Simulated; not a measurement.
# TiSeTe: the cell at several levels of theory, part 3 of 3

The system is a free-standing Janus 2H monolayer of TiSeTe, a generated structure that needn't be the ground state.

Plane waves.

### 5 LDA: cell and atoms

Start: the result of step 2.

input.yaml

```yaml
crystal:
  lattice:
    - [3.6235831318, 0.0, 0.0]
    - [-1.8117915659, 3.1381150449, 0.0]
    - [0.0, 0.0, 31.2814271632]
  atoms:
    - { symbol: Ti, position: [0.3333333333, 0.6666666667, 0.2923705729] }
    - { symbol: Se, position: [0.6666666667, 0.3333333333, 0.339414445] }
    - { symbol: Te, position: [0.6666666667, 0.3333333333, 0.2313469568] }
  periodic: [true, true, false]
kpoints:
  mp_grid: { grid: [12, 12, 1] }
hamiltonian:
  xc: lda
scf:
  occupations: { method: fermi_dirac, width: 0.02 }
relax:
  f_tol: 0.005
  cell: {}
output:
  write_density: true
  write_potential: true
  elf: true
  volumetric_format: npy
```

Command:

```bash
dft run input.yaml --threads 4 --pin off --max-ram 5529MiB --backend cpu --events-out ev --progress --plain --runs-dir out
```

The log of the run:

```text
Warning: RAYON_NUM_THREADS=4 ignored (pool sized by the plan → 4); use --threads N
[... 5 set-up lines as earlier in the session ...]
Functional definition: SPW92
  exchange = slater_x
  correlation = pw_c
Crystal: 3 atoms, lattice volume = 355.708 Å³
Basis set: ecut = 420 eV, 6873 PW (Γ)
Bands: 27, of which v1, the nominal top of the filled ones, is band 22 counted from 1 (21 counted from 0)
[... 2 set-up lines as earlier in the session ...]
k-points: 19 of 144 (time reversal used)
[... 12 set-up lines as earlier in the session ...]
Functional: x = slater, c = lda
SCF iter   1: F=—  HF=-14663.036176 eV  |F-HF|=—  |Δ(HF+E_count)|=         —  Δρ=4.06e-3  dr2=4.71e-1  ethr=1.77e-3  ⟨swp⟩=15.5  Hψ=3503  notcnv=0
preconditioner: auto → Resta (q_TF=auto, 1.926 Å⁻¹)  ε∞=2.4  [insulator: Δε(μ)=0.254 eV  Ē_g=6.556 eV  σ=0.020 eV  W_gap=1.00  n_scr=18 (ndim 8)  ℏωp=7.9 eV  f_vac=0.766  D(μ)=0.01/eV (n_scr^D=0)  ε∞_Penn≈2.4  vacuum switching on, ρ_ref=3.1e-3 e/Å³]
SCF iter   2: F=—  HF=-14663.128107 eV  |F-HF|=—  |Δ(HF+E_count)|=   9.19e-2  Δρ=6.74e-3  dr2=1.97e0  ethr=1.07e-3  ⟨swp⟩=3.8  Hψ=954  notcnv=0  defer=6  recentre
preconditioner: auto → LDOS  [insulator: Δε(μ)=0.054 eV  Ē_g=6.534 eV  σ=0.020 eV  W_gap=0.56  n_scr=18 (ndim 8)  ℏωp=7.9 eV  f_vac=0.765  D(μ)=2.10/eV (n_scr^D=10)  ε∞_Penn≈2.5  β→1.0]
SCF iter   3: F=—  HF=-14663.005603 eV  |F-HF|=—  |Δ(HF+E_count)|=   1.23e-1  Δρ=2.51e-3  dr2=1.37e-1  ethr=1.07e-3  ⟨swp⟩=3.7  Hψ=950  notcnv=0  defer=5
SCF iter   4: F=—  HF=-14662.994686 eV  |F-HF|=—  |Δ(HF+E_count)|=   1.09e-2  Δρ=1.30e-3  dr2=1.48e-2  ethr=3.11e-4  ⟨swp⟩=2.9  Hψ=877  notcnv=0  defer=5
SCF iter   5: F=—  HF=-14662.993207 eV  |F-HF|=—  |Δ(HF+E_count)|=   1.48e-3  Δρ=3.34e-4  dr2=5.26e-4  ethr=3.36e-5  ⟨swp⟩=2.9  Hψ=795  notcnv=0  defer=5
SCF iter   6: F=—  HF=-14662.993179 eV  |F-HF|=—  |Δ(HF+E_count)|=   2.84e-5  Δρ=2.26e-4  dr2=3.30e-4  ethr=1.20e-6  ⟨swp⟩=3.2  Hψ=1093  notcnv=0  defer=5
SCF iter   7: F=—  HF=-14662.993093 eV  |F-HF|=—  |Δ(HF+E_count)|=   8.62e-5  Δρ=4.00e-5  dr2=9.79e-6  ethr=7.51e-7  ⟨swp⟩=2.9  Hψ=902  notcnv=0  defer=5
SCF iter   8: F=—  HF=-14662.993149 eV  |F-HF|=—  |Δ(HF+E_count)|=   5.60e-5  Δρ=1.64e-5  dr2=1.23e-6  ethr=2.22e-8  ⟨swp⟩=3.9  Hψ=1090  notcnv=0  defer=5
SCF iter   9: F=—  HF=-14662.993149 eV  |F-HF|=—  |Δ(HF+E_count)|=   5.68e-7  Δρ=3.60e-6  dr2=1.23e-7  ethr=2.80e-9  ⟨swp⟩=3.1  Hψ=926  notcnv=0  defer=5
SCF iter  10: F=-14662.993149 eV  HF=-14662.993149 eV  |F-HF|=9.93e-10  |Δ(HF+E_count)|=   4.03e-8  Δρ=1.19e-6  dr2=6.39e-9  ethr=2.27e-10  ⟨swp⟩=13.3  Hψ=4003  notcnv=0
SCF 1 converged in 10 iterations: F = -14662.993149 eV  dr2 = 6.39e-9
relax step   1: F+E_penalty+E_count = -14662.99314941 eV  Δ(F+E_penalty+E_count) = +0.000e0 eV  max|allowed force component| = 6.011e-1 eV/Å  Δτ_max = 0.0000 Å  P = -3.410 N/m  Ω = 355.708 Å³  fix = [c, alpha, beta]  reactions: c +0.000 N/m  (10 SCF iters, dr2 threshold 1.00e-7 eV, accepted)
Crystal: 3 atoms, lattice volume = 339.439 Å³
Basis set: ecut = 420 eV, 6591 PW (Γ)
[... 2 set-up lines as earlier in the session ...]
iter 1 solved again at ethr=7.91e-4 eV; its pass at ethr=3.10e-3 eV (dr2=3.48e-1 eV) is discarded
SCF iter   1: F=—  HF=-14663.086255 eV  |F-HF|=—  |Δ(HF+E_count)|=         —  Δρ=5.88e-3  dr2=3.50e-1  ethr=7.91e-4  ⟨swp⟩=2.0  Hψ=3837  notcnv=0
preconditioner: auto → LDOS  [insulator: Δε(μ)=0.138 eV  Ē_g=6.837 eV  σ=0.020 eV  W_gap=0.93  n_scr=18 (ndim 8)  ℏωp=8.1 eV  f_vac=0.768  D(μ)=0.16/eV (n_scr^D=2)  ε∞_Penn≈2.4  β→1.0]
SCF iter   2: F=—  HF=-14663.107130 eV  |F-HF|=—  |Δ(HF+E_count)|=   2.09e-2  Δρ=7.00e-3  dr2=5.09e-1  ethr=7.91e-4  ⟨swp⟩=3.7  Hψ=938  notcnv=0
SCF iter   3: F=—  HF=-14663.053602 eV  |F-HF|=—  |Δ(HF+E_count)|=   5.35e-2  Δρ=1.45e-3  dr2=1.57e-2  ethr=7.91e-4  ⟨swp⟩=2.9  Hψ=785  notcnv=0  defer=4
SCF iter   4: F=—  HF=-14663.050103 eV  |F-HF|=—  |Δ(HF+E_count)|=   3.50e-3  Δρ=3.26e-4  dr2=1.12e-3  ethr=3.56e-5  ⟨swp⟩=3.5  Hψ=966  notcnv=0  defer=4
SCF iter   5: F=—  HF=-14663.049833 eV  |F-HF|=—  |Δ(HF+E_count)|=   2.70e-4  Δρ=8.50e-5  dr2=9.33e-5  ethr=2.54e-6  ⟨swp⟩=3.0  Hψ=993  notcnv=0  defer=4
SCF iter   6: F=—  HF=-14663.049871 eV  |F-HF|=—  |Δ(HF+E_count)|=   3.81e-5  Δρ=3.52e-5  dr2=1.74e-5  ethr=2.12e-7  ⟨swp⟩=3.1  Hψ=1061  notcnv=0  defer=4
SCF iter   7: F=—  HF=-14663.049869 eV  |F-HF|=—  |Δ(HF+E_count)|=   1.60e-6  Δρ=1.45e-5  dr2=1.94e-6  ethr=3.95e-8  ⟨swp⟩=2.9  Hψ=849  notcnv=0  defer=4
SCF iter   8: F=-14663.049869 eV  HF=-14663.049869 eV  |F-HF|=4.59e-8  |Δ(HF+E_count)|=   4.51e-8  Δρ=3.52e-6  dr2=1.02e-7  ethr=6.82e-10  ⟨swp⟩=15.2  Hψ=4632  notcnv=0
SCF 2 converged in 8 iterations: F = -14663.049869 eV  dr2 = 1.02e-7
  Residual-converged pass: ⟨swp⟩=1.1  Hψ=590  notcnv=0  max |occ|·‖R‖ = 7.0e-9 eV (tolerance 1.0e-8 eV)  dr2=1.02e-7  dr2_onsite=8.98e-9  max |Δocc| = 4.7e-11
relax step   2: F+E_penalty+E_count = -14663.04986921 eV  Δ(F+E_penalty+E_count) = -5.672e-2 eV  max|allowed force component| = 7.136e-1 eV/Å  Δτ_max = 0.0732 Å  P = +0.194 N/m  Ω = 339.439 Å³  energy of the carried Pulay correction = +7.664e-4 eV  fix = [c, alpha, beta]  reactions: c +0.000 N/m  (8 SCF iters, dr2 threshold 3.00e-7 eV, accepted)
Crystal: 3 atoms, lattice volume = 332.768 Å³
Basis set: ecut = 420 eV, 6483 PW (Γ)
iter 1 solved again at ethr=1.43e-4 eV; its pass at ethr=3.10e-3 eV (dr2=6.28e-2 eV) is discarded
SCF iter   1: F=—  HF=-14663.087034 eV  |F-HF|=—  |Δ(HF+E_count)|=         —  Δρ=2.32e-3  dr2=6.34e-2  ethr=1.43e-4  ⟨swp⟩=2.2  Hψ=3654  notcnv=0
preconditioner: auto → LDOS  [metal: Δε(μ)=0.010 eV  Ē_g=6.936 eV  σ=0.020 eV  W_gap=0.13  n_scr=18 (ndim 8)  ℏωp=8.1 eV  f_vac=0.764  D(μ)=2.63/eV (n_scr^D=10)  β→1.0]
SCF iter   2: F=—  HF=-14663.084418 eV  |F-HF|=—  |Δ(HF+E_count)|=   2.62e-3  Δρ=1.25e-3  dr2=3.50e-2  ethr=1.43e-4  ⟨swp⟩=4.3  Hψ=1075  notcnv=0
SCF iter   3: F=—  HF=-14663.082197 eV  |F-HF|=—  |Δ(HF+E_count)|=   2.22e-3  Δρ=6.83e-4  dr2=1.65e-2  ethr=7.96e-5  ⟨swp⟩=3.7  Hψ=1031  notcnv=0
SCF iter   4: F=—  HF=-14663.080745 eV  |F-HF|=—  |Δ(HF+E_count)|=   1.45e-3  Δρ=2.48e-4  dr2=1.64e-3  ethr=3.76e-5  ⟨swp⟩=2.5  Hψ=785  notcnv=0
SCF iter   5: F=—  HF=-14663.080598 eV  |F-HF|=—  |Δ(HF+E_count)|=   1.47e-4  Δρ=5.24e-5  dr2=5.91e-5  ethr=3.73e-6  ⟨swp⟩=2.7  Hψ=812  notcnv=0
SCF iter   6: F=—  HF=-14663.080651 eV  |F-HF|=—  |Δ(HF+E_count)|=   5.27e-5  Δρ=1.55e-5  dr2=2.29e-6  ethr=1.34e-7  ⟨swp⟩=2.7  Hψ=744  notcnv=0
SCF iter   7: F=-14663.080651 eV  HF=-14663.080651 eV  |F-HF|=1.20e-7  |Δ(HF+E_count)|=   7.83e-7  Δρ=3.35e-6  dr2=4.38e-8  ethr=6.82e-10  ⟨swp⟩=16.0  Hψ=4969  notcnv=0
SCF 3 converged in 7 iterations: F = -14663.080651 eV  dr2 = 4.38e-8
  Residual-converged pass: ⟨swp⟩=1.0  Hψ=589  notcnv=0  max |occ|·‖R‖ = 7.0e-9 eV (tolerance 1.0e-8 eV)  dr2=4.38e-8  dr2_onsite=2.91e-9  max |Δocc| = 2.2e-10
relax step   3: F+E_penalty+E_count = -14663.08065147 eV  Δ(F+E_penalty+E_count) = -3.078e-2 eV  max|allowed force component| = 2.760e-2 eV/Å  Δτ_max = 0.0668 Å  P = -0.023 N/m  Ω = 332.768 Å³  energy of the carried Pulay correction = +1.091e-3 eV  fix = [c, alpha, beta]  reactions: c -0.000 N/m  (7 SCF iters, dr2 threshold 3.00e-7 eV, accepted)
Crystal: 3 atoms, lattice volume = 332.958 Å³
iter 1 solved again at ethr=3.21e-7 eV; its pass at ethr=3.10e-3 eV (dr2=1.41e-4 eV) is discarded
SCF iter   1: F=—  HF=-14663.080669 eV  |F-HF|=—  |Δ(HF+E_count)|=         —  Δρ=1.12e-4  dr2=1.45e-4  ethr=3.21e-7  ⟨swp⟩=2.3  Hψ=3085  notcnv=0
preconditioner: auto → LDOS  [metal: Δε(μ)=0.028 eV  Ē_g=6.912 eV  σ=0.020 eV  W_gap=0.33  n_scr=18 (ndim 8)  ℏωp=8.1 eV  f_vac=0.764  D(μ)=2.33/eV (n_scr^D=10)  β→1.0]
SCF iter   2: F=—  HF=-14663.080656 eV  |F-HF|=—  |Δ(HF+E_count)|=   1.36e-5  Δρ=5.07e-5  dr2=4.89e-5  ethr=3.21e-7  ⟨swp⟩=3.1  Hψ=771  notcnv=0
SCF iter   3: F=—  HF=-14663.080657 eV  |F-HF|=—  |Δ(HF+E_count)|=   1.18e-6  Δρ=2.80e-5  dr2=3.03e-5  ethr=1.11e-7  ⟨swp⟩=2.9  Hψ=904  notcnv=0
SCF iter   4: F=—  HF=-14663.080710 eV  |F-HF|=—  |Δ(HF+E_count)|=   5.33e-5  Δρ=1.10e-5  dr2=2.95e-6  ethr=6.89e-8  ⟨swp⟩=2.4  Hψ=588  notcnv=0
SCF iter   5: F=—  HF=-14663.080710 eV  |F-HF|=—  |Δ(HF+E_count)|=   2.77e-8  Δρ=3.43e-6  dr2=7.80e-8  ethr=6.70e-9  ⟨swp⟩=2.9  Hψ=850  notcnv=0
SCF iter   6: F=-14663.080710 eV  HF=-14663.080710 eV  |F-HF|=8.90e-9  |Δ(HF+E_count)|=   4.56e-8  Δρ=1.21e-6  dr2=5.03e-9  ethr=1.08e-10  ⟨swp⟩=13.9  Hψ=3985  notcnv=0
SCF 4 converged in 6 iterations: F = -14663.080710 eV  dr2 = 5.03e-9
relax step   4: F+E_penalty+E_count = -14663.08071011 eV  Δ(F+E_penalty+E_count) = -5.864e-5 eV  max|allowed force component| = 4.337e-3 eV/Å  Δτ_max = 0.0026 Å  P = +0.007 N/m  Ω = 332.958 Å³  energy of the carried Pulay correction = +1.082e-3 eV  fix = [c, alpha, beta]  reactions: c +0.000 N/m  (6 SCF iters, dr2 threshold 4.76e-8 eV, accepted)
[... 1 set-up line as earlier in the session ...]
iter 1 solved again at ethr=5.08e-7 eV; its pass at ethr=3.10e-3 eV (dr2=2.24e-4 eV) is discarded
SCF iter   1: F=—  HF=-14663.079706 eV  |F-HF|=—  |Δ(HF+E_count)|=         —  Δρ=3.12e-5  dr2=5.13e-7  ethr=5.08e-7  ⟨swp⟩=5.9  Hψ=5389  notcnv=0
preconditioner: auto → LDOS  [metal: Δε(μ)=0.026 eV  Ē_g=6.914 eV  σ=0.020 eV  W_gap=0.31  n_scr=18 (ndim 8)  ℏωp=8.1 eV  f_vac=0.764  D(μ)=2.37/eV (n_scr^D=10)  β→1.0]
SCF iter   2: F=—  HF=-14663.079764 eV  |F-HF|=—  |Δ(HF+E_count)|=   5.84e-5  Δρ=1.65e-5  dr2=2.53e-6  ethr=1.17e-9  ⟨swp⟩=4.4  Hψ=1372  notcnv=0
SCF iter   3: F=—  HF=-14663.079764 eV  |F-HF|=—  |Δ(HF+E_count)|=   6.06e-7  Δρ=6.12e-6  dr2=6.73e-7  ethr=1.17e-9  ⟨swp⟩=2.8  Hψ=992  notcnv=0
SCF iter   4: F=—  HF=-14663.079764 eV  |F-HF|=—  |Δ(HF+E_count)|=   7.99e-8  Δρ=2.66e-6  dr2=1.79e-7  ethr=1.17e-9  ⟨swp⟩=2.7  Hψ=913  notcnv=0
SCF iter   5: F=—  HF=-14663.079764 eV  |F-HF|=—  |Δ(HF+E_count)|=   6.36e-9  Δρ=1.16e-6  dr2=1.87e-8  ethr=4.07e-10  ⟨swp⟩=2.6  Hψ=702  notcnv=0
SCF iter   6: F=—  HF=-14663.079764 eV  |F-HF|=—  |Δ(HF+E_count)|=   1.22e-9  Δρ=2.97e-7  dr2=2.16e-9  ethr=4.25e-11  ⟨swp⟩=2.6  Hψ=849  notcnv=0
SCF iter   7: F=—  HF=-14663.079764 eV  |F-HF|=—  |Δ(HF+E_count)|=  7.44e-10  Δρ=8.97e-8  dr2=4.91e-11  ethr=4.90e-12  ⟨swp⟩=2.9  Hψ=790  notcnv=0
SCF iter   8: F=-14663.079764 eV  HF=-14663.079764 eV  |F-HF|=4.55e-11  |Δ(HF+E_count)|=  3.46e-11  Δρ=1.95e-8  dr2=5.64e-12  ethr=1.00e-12  ⟨swp⟩=12.2  Hψ=3435  notcnv=0
SCF 5 converged in 8 iterations: F = -14663.079764 eV  dr2 = 5.64e-12
relax step   5: F+E_penalty+E_count = -14663.07976366 eV  Δ(F+E_penalty+E_count) = +9.465e-4 eV  max|allowed force component| = 4.195e-3 eV/Å  Δτ_max = 0.0000 Å  P = +0.002 N/m  Ω = 332.958 Å³  fix = [c, alpha, beta]  reactions: c +0.000 N/m  stress off target by 1.74e-3 N/m on what of the cell is left free  SCF on the basis re-selected at this cell (its energy is not comparable with the rows above)  (8 SCF iters)
basis re-selected at this cell: Δ(F+E_penalty+E_count) = +9.465e-4 eV, ΔP = -0.006 N/m vs the last step (what re-selecting the basis moved, of the pressure what is left beyond the Pulay correction that the steps carried, after the strain that the cell walked since its last selection, with what the two solves' SCF thresholds leave and, on support functions, any second-order correction that the steps lacked; it is no measure of the basis error at this ecutwfc). The dense FFT grid was sized anew with the basis: this SCF ran on 24×24×216 points, the steps before it on 25×25×216, so part of this shift can come from that change (see relax.cell in the input reference). This SCF's stress stands 1.74e-3 N/m from its target on what of the cell is left free (relax.cell.stress_2d_tol is 5.00e-2 N/m) and its largest allowed force component is 4.19e-3 eV/Å (relax.f_tol is 5.00e-3 eV/Å): within both
WARN: The output density's exchange-correlation potential varies sharply where the density is thin. Do not read a vacuum level from v_tot or v_xc, or from such a field of the output density. On a cell that repeats whose density bears no net charge and no dipole along the vacuum's axis use v_es (v_loc + v_h of the components); under efield.dipole_correction with no amplitude use v_es + v_field, which holds any external_charges[].barrier, or the levels of the report's work_function block, which leave it out; under a non-zero efield.amplitude the vacuum is tilted and has no level; on a cell that repeats and bears such a dipole with no correction it is tilted too, and efield.dipole_correction with no amplitude gives each side of its ramp a level where efield: is served; in a cell that repeats whose density bears a net charge (total_charge, or a fill off its count) it is curved and has none; of a slab under crystal.periodic whose density bears no net charge use v_es, which has a level on each side, short of where the two are joined; of another it falls or rises all the way out and has none; of a slab beside external_charges read slab_vacuum_level instead, which it has where they leave it neutral. The grid or the basis barely resolves most such structure, and the values can differ between equally converged runs; as a rule a tighter scf.convergence.dr2_threshold does not remove it. Where the density itself ripples (under the LDA too) a higher basis.ecutwfc lessens it. The files hold the spikes' plane waves up to the density's cutoff. Files: v_tot_of_output_density and the like, and their columns of v_z.tsv (output.write_potential); v_xc_of_output_density and the like, and their columns of v_comp_z.tsv (output.write_potential_components). Measured: with its Gaussian average of σ = 0.25 Å subtracted twice, the exchange-correlation potential is over 0.1 eV at 110 of the grid points where the equally averaged density (valence and model cores) is under 1e-3 e/Å³, and 0.254 eV at the most among them, at an averaged density of 3.8e-5 e/Å³. The input density's (outcome.potential() and, of a run that writes arrays, v_tot and v_xc) is over 0.1 eV, so measured, at 110 points of its own thin density, 0.255 eV at the most. See output.write_potential in the manual, Limitations
SCF converged after 8 iterations
Free energy (F): -14663.079764 eV
Harris-Foulkes:  -14663.079764 eV  (|F-HF|=4.55e-11)
Internal energy: -14663.076928 eV  (E = F + TS)
E sigma→0 (E₀):  -14663.078346 eV
Entropy (-TS):   -0.002836 eV (-0.945 meV/atom)
Fermi energy:    -5.428798 eV
--- Per-component energies (eV) ---
  E_band       = -1461.372557
  E_kinetic    = 576.316378
  E_local      = -104371.990628  (includes V_loc(G=0)·N_el)
  E_nonlocal   = -882.081233
  E_hartree    = 51941.771091
  E_xc         = -325.624197
  E_vxc        = -326.959223  (∫ρ·V_xc dr)
  E_paw        = -7335.806799  (= ΣΔE_a)
  E_vpaw       = -340.198970  (= ΣTr[D̂ρ^β])
  E_aug_tail   = -0.000720  (compensation charges beyond the density's cutoff)
  E_ewald      = 45731.117207
  E_core_change = 3.221974  (= ΣΔE_core)
  E_smearing   = -0.002836  (= −TS)
  E_closure    = -0.000000  (closes the sum)
  Σ components = -14663.079764   (vs F -14663.079764, Δ=0.00e0)
--- Forces (eV/Å), atoms counted from 1 ---
  atom   1  Ti    -0.00000000    -0.00000000    -0.00129241
  atom   2  Se     0.00000000    -0.00000000    -0.00244667
  atom   3  Te     0.00000000    -0.00000000     0.00442247
  max |Σ_I F_I| component: 6.83e-4 eV/Å
--- 2D stress c σ (N/m, compression-positive) ---
        0.001736       0.000000       0.000000
        0.000000       0.001736       0.000000
        0.000000       0.000000       0.000000
  P = ½ c Tr σ = 0.0017 N/m
--- Band table (eV; the first three rows and the last of 19) ---
  k-point 0: bands = ["-61.8943", "-52.8462", "-52.8462", "-52.8356", "-52.8356", "-52.8312", "-41.5616", "-41.5616", "-41.4875", "-41.4875", "-41.4713", "-38.4783", "-38.4783", "-38.4032", "-18.9956", "-17.3089", "-10.1401", "-7.0796", "-7.0796", "-7.0457", "-5.3629", "-5.3629", "-4.4473", "-2.5068", "-2.5068", "-2.1287", "-2.1287"]
  k-point 1: bands = ["-61.8937", "-52.8462", "-52.8461", "-52.8356", "-52.8356", "-52.8311", "-41.5616", "-41.5601", "-41.4882", "-41.4877", "-41.4705", "-38.4854", "-38.4799", "-38.4013", "-18.9311", "-17.2312", "-10.0490", "-7.4294", "-7.0738", "-6.9139", "-5.5555", "-5.4494", "-4.4947", "-2.7422", "-2.5906", "-2.4872", "-2.2283"]
  k-point 2: bands = ["-61.8921", "-52.8461", "-52.8458", "-52.8357", "-52.8356", "-52.8309", "-41.5618", "-41.5560", "-41.4900", "-41.4883", "-41.4684", "-38.5047", "-38.4840", "-38.3959", "-18.7494", "-17.0024", "-9.7922", "-8.0492", "-7.0831", "-6.9415", "-6.1348", "-5.6217", "-4.7077", "-3.3205", "-2.8706", "-2.7572", "-2.1524"]
  k-point 18: bands = ["-61.8845", "-52.8452", "-52.8448", "-52.8359", "-52.8355", "-52.8300", "-41.5506", "-41.5482", "-41.4953", "-41.4944", "-41.4590", "-38.5604", "-38.5392", "-38.3705", "-17.7503", "-15.3038", "-9.4797", "-9.4055", "-9.0877", "-8.3322", "-8.2721", "-6.4167", "-4.8086", "-3.8869", "-2.9412", "-2.8314", "-1.7500"]
  the weakly bound empty levels are not read free of the cell's end (no_gap_told)
--- Relaxed structure (4 steps of the walk, 4 accepted, 1 SCFs on fresh bases) ---
  F+E_penalty+E_count = -14663.07976366 eV   max|allowed force component| = 4.195e-3 eV/Å   (the final SCF, on the basis selected at the relaxed cell)
  cell:  # Å, volume = 332.9584 Å³
    - [3.505793925696089, -8.718152579481853e-18, -1.4965128942700136e-128]
    - [-1.7528969628480444, 3.0361066000859878, -1.5612107101188267e-129]
    - [-1.2918996859710841e-127, -9.015035796118557e-128, 31.2814271632]
  atoms:
    - { symbol: Ti, position: [0.3333333333333333, 0.6666666666666666, 0.292430354082654] }
    - { symbol: Se, position: [0.6666666666666666, 0.3333333333333333, 0.3390684508734306] }
    - { symbol: Te, position: [0.6666666666666666, 0.3333333333333333, 0.23163316974391523] }
```

It took 7.6 s on 4 threads of AMD EPYC 9R45 (Zen 5), shared host; peak memory 0.75 GiB.

The steps:

| step | energy change (meV/atom) | largest force (eV/Å) | area (Å²/atom) |
| --- | --- | --- | --- |
| 1 | 0.0 | 0.6011 | 3.790 |
| 2 | -18.9 | 0.7136 | 3.617 |
| 3 | -29.2 | 0.0276 | 3.546 |
| 4 | -29.2 | 0.0043 | 3.548 |
| 5 | -28.9 | 0.0042 | 3.548 |

The table lists every geometry solved, with passes on a fresh basis, whose energies don't compare exactly with the rows above.

|  | before | after | change |
| --- | --- | --- | --- |
| a (Å) | 3.624 | 3.506 | -3.25 % |
| area (Å²/atom) | 3.790 | 3.548 | -6.40 % |
| shortest distance (Å) | 2.558 | 2.495 | -2.45 % |
| thickness (Å) | 3.381 | 3.361 | -0.020 Å |

### 6 Relaxation with HSE06

It starts from the cell of step 3.

input.yaml

```yaml
crystal:
  lattice:
    - [3.6320365389, 0.0, 0.0]
    - [-1.8160182694, 3.1454359101, 0.0]
    - [0.0, 0.0, 31.2814271632]
  atoms:
    - { symbol: Ti, position: [0.3333333333, 0.6666666667, 0.2921917651] }
    - { symbol: Se, position: [0.6666666667, 0.3333333333, 0.338893877] }
    - { symbol: Te, position: [0.6666666667, 0.3333333333, 0.2320463326] }
  periodic: [true, true, false]
kpoints:
  mp_grid: { grid: [6, 6, 1] }
hamiltonian:
  xc: hse06
scf:
  occupations: { method: fermi_dirac, width: 0.02 }
relax:
  f_tol: 0.005
  cell: {}
```

Command:

```bash
dft run input.yaml --threads 4 --pin off --max-ram 5529MiB --backend cpu --events-out ev --progress --plain --runs-dir out
```

The log of the run (excerpt; [...] marks lines left out):

```text
Warning: RAYON_NUM_THREADS=4 ignored (pool sized by the plan → 4); use --threads N
[...]
[... 4 set-up lines as earlier in the session ...]
Functional definition: HSE06
[...]
Crystal: 3 atoms, lattice volume = 357.370 Å³
[...]
  cell:  # Å, volume = 355.2524 Å³
    - [3.6212617009236108, -2.8781807631975122e-11, -2.1909525476314513e-83]
    - [-1.8106308504368795, 3.136104626765884, -8.951071934658778e-84]
    - [-1.8869887955133418e-82, -1.979639500618129e-82, 31.2814271632]
  atoms:
    - { symbol: Ti, position: [0.33333333333333326, 0.6666666666666666, 0.2918498716729528] }
    - { symbol: Se, position: [0.6666666666666666, 0.33333333333333326, 0.33865370660047767] }
    - { symbol: Te, position: [0.6666666666666666, 0.33333333333333326, 0.23262839642656966] }
```

Run time: 3 min. Hardware: 4 threads of AMD EPYC 9R45 (Zen 5), shared host; peak memory 5.2 GiB.

The path of the relaxation:

| step | energy change (meV/atom) | largest force (eV/Å) | area (Å²/atom) |
| --- | --- | --- | --- |
| 1 | 0.0 | 0.3127 | 3.808 |
| 2* | 2.9 | 0.5524 | 3.799 |
| 3 | -1.9 | 0.0162 | 3.788 |
| 4 | -1.9 | 0.0026 | 3.786 |
| 5 | -1.9 | 0.0026 | 3.786 |

A star marks a trial step that the optimiser took back.

The table lists every geometry solved, with passes on a fresh basis, whose energies don't compare exactly with the rows above.

```
                       before  after    change
                a (Å)   3.632  3.621   -0.30 %
       area (Å²/atom)   3.808  3.786   -0.59 %
shortest distance (Å)   2.556  2.552   -0.13 %
        thickness (Å)   3.342  3.317  -0.026 Å
```

### 7 All levels compared

The summary covers parts 1 to 3.

| level | a (Å) | area (Å²/atom) | SCF geometries |
| --- | --- | --- | --- |
| PBE | 3.624 | 3.790 | 7 |
| r2SCAN | 3.632 | 3.808 | 5 |
| PBEsol | 3.547 | 3.632 | 5 |
| LDA | 3.506 | 3.548 | 5 |
| HSE06 | 3.621 | 3.786 | 5 |

In words: From the start to the first minimum the area moved by -10.5 %. The area runs from LDA (least) to r2SCAN (most), a spread of 7.3 %, or 3.6 % in length if all axes shared it alike. LDA's area lies 6.4 % below PBE's. The meshes differ: PBE 12×12×1, r2SCAN 12×12×1, PBEsol 12×12×1, LDA 12×12×1, HSE06 6×6×1.
